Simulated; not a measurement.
# What DFT gives for YbNi$_{2}$

```yaml
crystal:
  lattice:
    - [-0.03112, 3.42613, 3.43010]
    - [3.47346, -0.03458, 3.43356]
    - [3.45963, 3.41576, -0.02075]
  atoms:
    - { symbol: Ni, position: [0.60601, 0.65987, 0.62475] }
    - { symbol: Ni, position: [0.13728, 0.65064, 0.59938] }
    - { symbol: Ni, position: [0.61940, 0.66358, 0.14608] }
    - { symbol: Ni, position: [0.64541, 0.06616, 0.61081] }
    - { symbol: Yb, position: [0.99385, 0.99907, 0.97750] }
    - { symbol: Yb, position: [0.23788, 0.22595, 0.25646] }
```

The numbers come from plane-wave PAW DFT: PBE, no spin polarisation, 420 eV, 5×5×5 (shifted by 0.5, 0, 0.5 steps) k points, fermi-dirac occupations (width 0.1 eV). Nothing was relaxed.

(1) Where is the largest force?

(2) Is it stable against the elements?

(3) What does the stress say?

(4) Metal or insulator?

(5) Describe some of the short contacts.

Origin: a strained cell with displaced atoms, so it need not be a known compound. Caveats: no spin polarisation, so a magnetic state may lie lower; the k mesh is coarse if the cell is a metal; atoms or cell far from equilibrium; f levels without a U or exact exchange are poorly placed.

Results:

(1) The largest is on Ni4: 4.90 eV/Å, components (3.73, -1.27, 2.91). It makes 160° with the line to a nearest neighbour, Ni1 at 2.05 Å, pointing away from it.

(2) -0.03 eV an atom against the elements' usual phases (free molecules for gases, crystals otherwise, with no correction for O₂ or N₂), too near zero to call. Relaxing would lower it.

(3) The pressure is 22.0 GPa (compression positive), so with the atoms held at these fractions the cell would first expand; the forces are large, so a full relaxation may end otherwise. The principal stresses 18.5, 19.6, 27.9 GPa differ, so its shape would change too.

(4) It is a metal, with about 7.4 states/eV a cell as the mean within 0.25 eV of the Fermi level, mostly Ni d (59 %) and Yb f (25 %).

(5) Ni–Ni at 2.05 Å: least valence density 0.73 e/Å³ and ELF 0.24 there. Ni–Yb at 2.60 Å: least valence density 0.31 e/Å³ and ELF 0.15 there. Yb–Yb at 2.88 Å: least valence density 0.17 e/Å³ and ELF 0.06 there. These are pseudo-fields; inside the PAW spheres they differ from the all-electron ones.

Time and hardware: the run behind this (6 atoms in its input) needed 52 s of wall time on one thread (processor not recorded). The program was a development build.
